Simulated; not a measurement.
Input

```yaml
crystal:
  lattice:
    - [2.856049756, 0.0, 0.0]
    - [-1.428024878, 2.4734116432, 0.0]
    - [0.0, 0.0, 9.413161915]
  atoms:
    - { symbol: Pd, position: [0.0, 0.0, 1.0] }
    - { symbol: Pd, position: [0.0, 1.0, 0.5] }
    - { symbol: Pd, position: [0.3333333333, 0.6666666667, 0.25] }
    - { symbol: Pd, position: [0.6666666667, 0.3333333333, 0.75] }
hamiltonian:
  xc: pbe
  pseudopotentials:
    kind: paw
    paw:
      Pd: "pseudopotentials/Pd.paw"
basis:
  ecutwfc: 420
  fft_grid_basis: typed
kpoints:
  mp_grid: { grid: [17, 17, 5], shift: [0, 0, 0] }
magnetization:
  spin_polarized: false
scf:
  occupations: { method: fermi_dirac, width: 0.1 }
output:
  stress: true
```

and its output:

```
Engine: dft, x86_64-unknown-linux-gnu
Pseudopotentials: kind: paw
Pseudopotential: Pd, paw, valence charge 18, recommended cutoff 420 eV (normal) 
Functional definition: PBE
  parameter kappa = 0.804
  parameter beta = 0.06672455060314922
  exchange = pbe_x(kappa = kappa, mu = beta*pi^2/3)
  correlation = pbe_c(beta = beta)
Crystal: 4 atoms, lattice volume = 66.496 Å³
Basis set: ecut = 420 eV, 1303 PW (Γ)
Bands: 41, of which v1, the nominal top of the filled ones, is band 36 counted from 1 (35 counted from 0)
Symmetry: 24 space group operations
Space group: P63/mmc (ITA 194), of the structure as read, at distance tolerance 4.1e-5 Å
k-points: 99 of 1445
Non-local potential: Pd, projectors of the file, l = 0: 2, l = 1: 2, l = 2: 2, l = 3: 1
PAW form: soft (Blöchl's): semilocal exchange-correlation on the pseudo side does not see the compensation charge
PAW one-centre angular grid: Pd, 590 points (default); XC on 64 Gauss nodes
Initial density: superposition of atomic densities (neutral atoms: chi_scale 0, normalization atom), corrected by the library's trained network
Initial wavefunctions: pseudopotential atomic-orbital guess
Functional: x = pbe(κ = 0.804, μ = 0.2195149727645171), c = pbe(β = 0.06672455060314922)
SCF iter   1: F=—  HF=-27891.313123 eV  |F-HF|=—  |Δ(HF+E_count)|=         —  Δρ=4.31e-3  dr2=7.95e-3  ethr=1.77e-3  ⟨swp⟩=5.3  Hψ=14098  notcnv=0
SCF iter   2: F=—  HF=-27891.314726 eV  |F-HF|=—  |Δ(HF+E_count)|=   1.60e-3  Δρ=2.13e-3  dr2=1.92e-3  ethr=1.10e-5  ⟨swp⟩=1.4  Hψ=5310  notcnv=0
SCF iter   3: F=—  HF=-27891.315234 eV  |F-HF|=—  |Δ(HF+E_count)|=   5.08e-4  Δρ=2.91e-4  dr2=1.16e-4  ethr=2.66e-6  ⟨swp⟩=1.0  Hψ=4047  notcnv=0
SCF iter   4: F=—  HF=-27891.315235 eV  |F-HF|=—  |Δ(HF+E_count)|=   1.12e-6  Δρ=1.01e-4  dr2=1.10e-5  ethr=1.61e-7  ⟨swp⟩=1.0  Hψ=4047  notcnv=0
SCF iter   5: F=—  HF=-27891.315231 eV  |F-HF|=—  |Δ(HF+E_count)|=   4.29e-6  Δρ=2.30e-5  dr2=5.39e-7  ethr=1.52e-8  ⟨swp⟩=1.9  Hψ=5112  notcnv=0
SCF iter   6: F=-27891.315231 eV  HF=-27891.315231 eV  |F-HF|=3.16e-9  |Δ(HF+E_count)|=   1.76e-8  Δρ=6.62e-6  dr2=2.30e-8  ethr=1.39e-10  ⟨swp⟩=4.0  Hψ=13442  notcnv=0
SCF 1 converged in 6 iterations: F = -27891.315231 eV  dr2 = 2.30e-8
SCF converged after 6 iterations
Free energy (F): -27891.315231 eV
Harris-Foulkes:  -27891.315231 eV  (|F-HF|=3.16e-9)
Internal energy: -27891.020434 eV  (E = F + TS)
E sigma→0 (E₀):  -27891.167833 eV
Entropy (-TS):   -0.294796 eV (-73.699 meV/atom)
Fermi energy:    16.851997 eV
--- Per-component energies (eV) ---
  E_band       = -731.900384
  E_kinetic    = 2046.372669
  E_local      = -7662.991964  (includes V_loc(G=0)·N_el)
  E_nonlocal   = 870.115767
  E_hartree    = 3086.521555
  E_xc         = -670.560653
  E_vxc        = -840.796385  (∫ρ·V_xc dr)
  E_paw        = -15001.033312  (= ΣΔE_a)
  E_vpaw       = -1317.647164  (= ΣTr[D̂ρ^β])
  E_aug_tail   = 0.000651  (compensation charges beyond the density's cutoff)
  E_ewald      = -10559.445147
  E_smearing   = -0.294796  (= −TS)
  E_closure    = 0.000000  (closes the sum)
  Σ components = -27891.315231   (vs F -27891.315231, Δ=0.00e0)
--- Stress (GPa, compression-positive) ---
      -10.226892       0.000000      -0.000000
       -0.000000     -10.226892      -0.000000
       -0.000000      -0.000000     -10.464657
  P = ⅓ Tr σ = -10.3061 GPa (-103.061 kbar)
```

Timing: the PBE equation of state behind this (4 atoms in its input) took 13 s of wall time on one thread (processor not recorded). The program was a development build.
